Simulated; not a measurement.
LaH2, a known structure type with other elements, at an estimated volume

```xyz
3
Lattice="0.0000 2.8188 2.8188 2.8188 0.0000 2.8188 2.8188 2.8188 0.0000" Properties=species:S:1:pos:R:3 pbc="T T T"
La    0.0000    0.0000    0.0000
H     1.4094    1.4094    1.4094
H     4.2283    4.2283    4.2283
```

The numbers come from plane-wave PAW DFT: r2SCAN, no spin polarisation, 500 eV, 10×10×10 Γ-centred k points, fermi-dirac occupations (width 0.1 eV). Nothing was relaxed.

Problem. Is it stable against the elements?

Solution. -0.74 eV an atom against the elements' usual phases (free molecules for gases, crystals otherwise, with no correction for O₂ or N₂), so it is bound against them; other compounds may still compete. Relaxing would lower it.

Problem. Metal or insulator?

Solution. It is a metal, with about 0.93 states/eV a cell as the mean within 0.25 eV of the Fermi level, mostly La d (83 %).

Problem. Are the atoms at rest?

Solution. The forces vanish by the symmetry of the sites.

Problem. Which element gives electrons and which takes them?

Solution. Bader charges in e: La +1.58, H -0.79. In the mean La gives up most and H takes most.

Problem. Is the cell too large or too small?

Solution. The pressure is 1.0 GPa (compression positive), so with the atoms held at these fractions the cell would first expand.

Problem. What do density and ELF say about some of the short contacts?

Solution. La–H at 2.44 Å: least valence density 0.21 e/Å³ and ELF 0.17 there. H–H at 2.82 Å: least valence density 0.08 e/Å³ and ELF 0.06 there. These are pseudo-fields; inside the PAW spheres they differ from the all-electron ones.

Origin: a known structure type with other elements, at an estimated volume, so it need not be a known compound. Caveats: f levels without a U or exact exchange are poorly placed.

Timing: the run behind this (3 atoms in its input) needed 14 s on one thread (processor not recorded). The program was a development build.
